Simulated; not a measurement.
## Competing defect configurations in rutile SnO2, charge 0

Calculated with an electronic-structure code (density functional theory, PAW, plane waves); no spin–orbit coupling unless a column names it. Supercell Sn22Zr2O48, charge 0, a = 9.538 Å, b = 9.538 Å, c = 9.636 Å, α = 90.00°, β = 90.00°, γ = 90.00°, the single k point (¼, ¼, ¼) without its symmetry partners. All starts hold the same atoms, so total energies compare directly. Each was relaxed with PBEsol in a fixed cell; other functionals are single points on PBEsol atoms.

Starts (places in fractions of the cell):
- start 1: Zr started on a Sn site and Zr started on a Sn site, 3.74 Å apart on the ideal sites at (0.500, 0.500, 0.333; 0.250, 0.250, 0.167)
- start 2: Zr started on a Sn site and Zr started on a Sn site, 7.47 Å apart on the ideal sites at (0.500, 0.500, 0.333; 0.000, 0.000, 0.000)
- start 3: Zr started on a Sn site and Zr started on a Sn site, 4.77 Å apart on the ideal sites at (0.500, 0.500, 0.333; 0.000, 0.500, 0.333)
- start 4: Zr started on a Sn site and Zr started on a Sn site, 3.21 Å apart on the ideal sites at (0.500, 0.500, 0.333; 0.500, 0.500, 0.000)

Problem. Which start is likely to end lowest, and by about how much?

Solution. PBEsol: start 4, by 0.20 eV over the next; r²SCAN: start 4, by 0.17 eV over the next.

```csv
start,PBEsol energy above the lowest (eV),r²SCAN energy above the lowest (eV),"moment (μB; PBEsol, r²SCAN)",nearest atoms at the end (Å)
start 1,0.20,0.17,0 (no spin),"O 2.08, O 2.09, O 2.09, O 2.09"
start 2,0.20,0.17,0 (no spin),"O 2.09, O 2.09, O 2.09, O 2.09"
start 3,0.21,0.17,0 (no spin),"O 2.09, O 2.09, O 2.09, O 2.09"
start 4,0.00,0.00,0 (no spin),"O 2.07, O 2.07, O 2.09, O 2.09"
```

The functionals agree on the lowest. By r²SCAN the Boltzmann weight of the second against the lowest is about 0.1 at 1000 K, before site counts and vibrations. In start 3 the two lie half a cell apart, so each meets a partner on both sides. By r²SCAN, against the pair started farthest apart (start 2), the nearest (start 4) lies 0.17 eV lower; the far pair isn't yet free of its partner and images.

Nearest atoms count from the first placed atom, else from the first vacant site. Each end is a point of small forces, not tested as a minimum, and a lower structure may exist that no start reached.

Run times: 8 timed runs behind this (inputs of 72 atoms) took 5.2 to 6.2 s of wall time each (median 5.5 s), on one NVIDIA GB300 GPU, with 8 threads of Arm Neoverse V2. For example: PBEsol relaxation (2 runs), 5.4 to 5.5 s each; r2SCAN single point (4 runs), 5.3 to 5.6 s each. Launch command: `dft run in.yaml --threads 8 --pin off --max-ram 118750MiB --runs-dir r --events-out ev --progress --plain --backend cuda --devices 0,`. The times give a sense of scale, and aren't a controlled comparison. The hosts were shared, so the times are rough. The program was a development build.
